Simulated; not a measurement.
Review of an SCF result for Zr3CoO8

System: Zr3CoO8, a cell of a measured crystal with one cation replaced (not relaxed); the cell holds 12 atoms. One Zr of COD entry 9016714 is replaced by Co, with no charge compensation.

These are results of DFT, PBE+U, PAW, plane waves, scalar-relativistic (development build ahead of 0.2.0), not measurements.

```yaml
crystal:
  lattice:
    - [5.1505, 0.0, 0.0]
    - [0.0, 5.2116, 0.0]
    - [-0.85288, 0.0, 5.24845]
  atoms:
    - { symbol: Zr, position: [0.2754, 0.0395, 0.2083] }
    - { symbol: Zr, position: [0.7246, 0.5395, 0.2917] }
    - { symbol: Co, position: [0.7246, 0.9605, 0.7917], spin: 0.09 }
    - { symbol: Zr, position: [0.2754, 0.4605, 0.7083] }
    - { symbol: O, position: [0.07, 0.3317, 0.3447] }
    - { symbol: O, position: [0.93, 0.8317, 0.1553] }
    - { symbol: O, position: [0.93, 0.6683, 0.6553] }
    - { symbol: O, position: [0.07, 0.1683, 0.8447] }
    - { symbol: O, position: [0.4496, 0.7569, 0.4792] }
    - { symbol: O, position: [0.5504, 0.2569, 0.0208] }
    - { symbol: O, position: [0.5504, 0.2431, 0.5208] }
    - { symbol: O, position: [0.4496, 0.7431, 0.9792] }
magnetization:
  spin_polarized: true
hamiltonian:
  xc: pbe
  pseudopotentials: { kind: paw }
  hubbard: { sites: [{ species: Co, l: d, u_eff: 3.32 }] }
basis:
  ecutwfc: 420
kpoints:
  mp_grid: { grid: [2, 2, 2] }
scf:
  occupations: { method: fermi_dirac, width: 0.01 }
  lower_state_search: "off"
output:
  forces: true
  stress: true
```

Command:
```sh
dft run input.yaml --threads 4 --pin off --max-ram 9216MiB --backend cpu --events-out ev --progress --plain --runs-dir out
```

Wall time and machine: 7.5 s on 4 threads of Intel(R) Xeon(R) 6975P-C (Granite Rapids), with other jobs on the host, peak memory 0.66 GiB.

The end of the output:

```
SCF converged after 39 iterations
Magnetization: 1.0000 μB (51.0000 up, 50.0000 down)
Absolute magnetization: 3.7686 μB (∫|ρ↑−ρ↓|, with the PAW one-centre terms)
Spin contamination: 1.1901 ħ² per cell (⟨S²⟩ above its minimum at these occupations)
Per-site moments (μB) at R_I (Å): [(0.0103, 0.8464), (0.0104, 0.8464), (2.1424, 0.8464), (0.0080, 0.8464), (-0.0759, 0.8464), (-0.2152, 0.8464), (-0.2374, 0.8464), (-0.2303, 0.8464), (-0.1207, 0.8880), (-0.1531, 0.8880), (-0.1260, 0.8880), (-0.1242, 0.8880)]
Free energy (F): -22226.489116 eV
Harris-Foulkes:  -22226.489116 eV  (|F-HF|=2.25e-8)
Internal energy: -22226.487833 eV  (E = F + TS)
E sigma→0 (E₀):  -22226.488474 eV
Entropy (-TS):   -0.001283 eV (-0.107 meV/atom)
Fermi energy:    9.370484 eV
--- Forces (eV/Å), atoms counted from 1 ---
  atom   1  Zr     0.64325769    -0.16582335    -0.00931176
  atom   2  Zr    -0.34760448     0.22461000    -0.08781639
  atom   3  Co     0.55659670     0.33958057     0.87052133
  atom   4  Zr     0.61354173     0.09109101     0.21865027
  atom   5  O     -0.05091285     0.23804733     0.06115932
  atom   6  O      0.00095068    -0.01275262    -0.32137943
  atom   7  O     -0.35070888     0.53719651    -0.10462141
  atom   8  O     -0.65416451    -0.49662081    -0.08478513
  atom   9  O     -0.16519722    -0.21171580    -0.20482574
  atom  10  O     -0.21357304    -0.21853529    -0.35974544
  atom  11  O     -0.05353983    -0.30807629    -0.00758731
  atom  12  O      0.02135290    -0.01700241     0.02975977
--- Stress (GPa, compression-positive) ---
       -0.164348       0.518063      -0.341778
        0.518139      -1.642202      -0.318549
       -0.341697      -0.318440      -1.458059
  P = ⅓ Tr σ = -1.0882 GPa (-10.882 kbar)
```

The mesh is coarse, so energy differences (and at times their sign) aren't converged.

A static U favours moments and orbital order; the result depends on U and need not be the measured state. With one magnetic atom in the cell its copies can only be parallel; orders in a larger cell may lie lower.

Site moments are taken inside atomic spheres and don't add up to the total.

Eigenvalues of the Hubbard occupation matrices: Co3 up 0.84 0.90 0.98 0.99 1.00, down 0.12 0.16 0.18 1.00 1.00.

**Question.** Has the SCF ended in the lowest solution? If not, by how much is it too high?

**Answer.** No, on this mesh. A state 7.1 meV/atom (0.085 eV per cell) lower exists in this cell: spin-polarised, site moments Co3 2.88, O6 0.26, O7 0.29, O8 0.19 μB, total 4.23 μB per cell, no gap on the k-mesh. It was reached from: spin on, no moments given (the program may seed its own), plain SCF; usual moment, plain SCF [Co3 3.00 μB]. Its occupation eigenvalues are Co3 up 0.98 0.99 1.00 1.00 1.00, down 0.12 0.23 0.25 0.44 0.97. The wrong state matters: the pressure is -0.7 GPa there against -1.1 GPa here, and forces differ by up to 0.62 eV/Å (largest force 0.91 there, 1.09 eV/Å here). States within about 5 meV/atom are too close for this mesh, smearing and search to settle their order. Only collinear orders within this cell were tried; the true ground state may need a larger cell.
